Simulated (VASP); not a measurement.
Cu3Sb:

```
Cu Sb
1.0
     4.94940    0.00000    0.00000
    -2.47470    4.28630    0.00000
     0.00000    0.00000    3.58723
Cu Sb
3 1
Direct
  0.50000 0.00000 0.50000
  0.00000 0.50000 0.50000
  0.50000 0.50000 0.50000
  0.00000 0.00000 0.00000
```

The cell was built by a generator and needn't be a form met in nature.

The cell isn't the ideal one: random cell by space group and Wyckoff sites (P6/mmm, No. 191).

```yaml
Program: VASP 6.6.1
Task: relaxation of cell and atoms
Functional: PBE
Potentials_or_basis: VASP PAW PBE potentials, release 64 (Cu, Sb)
Cutoff: 600 eV
k_mesh: 6 × 6 × 6
Occupations: gaussian, width 0.1 eV
Spin: no spin polarisation
```

At the start: pressure -6.0 GPa; volume 19.03 Å³/atom.

Problem. Where does the relaxation end?

Solution. Over 10 steps the energy falls by 84.4 meV/atom and the volume is 16.18 Å³/atom (-15.0 %); space group P6/mmm (No. 191, to 0.05 Å).

The path:
```csv
step,energy change (eV),largest force (eV/Å),pressure (GPa),volume (Å³)
1,0.0000,0.0000,-5.97,76.10
2,-0.1635,0.0000,0.29,68.55
3,-0.1636,0.0000,0.24,68.48
4,-0.2386,0.0000,0.60,67.01
5,-0.3062,0.0000,3.68,62.37
6,-0.3122,0.0000,-2.30,65.60
7,-0.3335,0.0000,0.73,64.17
8,-0.3336,0.0000,1.06,64.05
9,-0.3336,0.0000,0.74,64.09
10,-0.3377,0.0000,0.16,64.71
```

Final structure:
```xyz
4
Lattice="4.9915 0.0000 0.0000 -2.4958 4.3228 0.0000 0.0000 0.0000 2.9991" Properties=species:S:1:pos:R:3 pbc="T T T"
Cu    2.4958    0.0000    1.4995
Cu   -1.2479    2.1614    1.4995
Cu    1.2479    2.1614    1.4995
Sb    0.0000    0.0000    0.0000
```

Cost: the PBE cell relaxation behind this (4 atoms in its input) took 4.6 min of wall time on one MPI rank of Intel Xeon 6975P-C (Granite Rapids). The command was `mpirun -np 1 vasp_std > vasp.out`. The host was shared, so the time is rough.
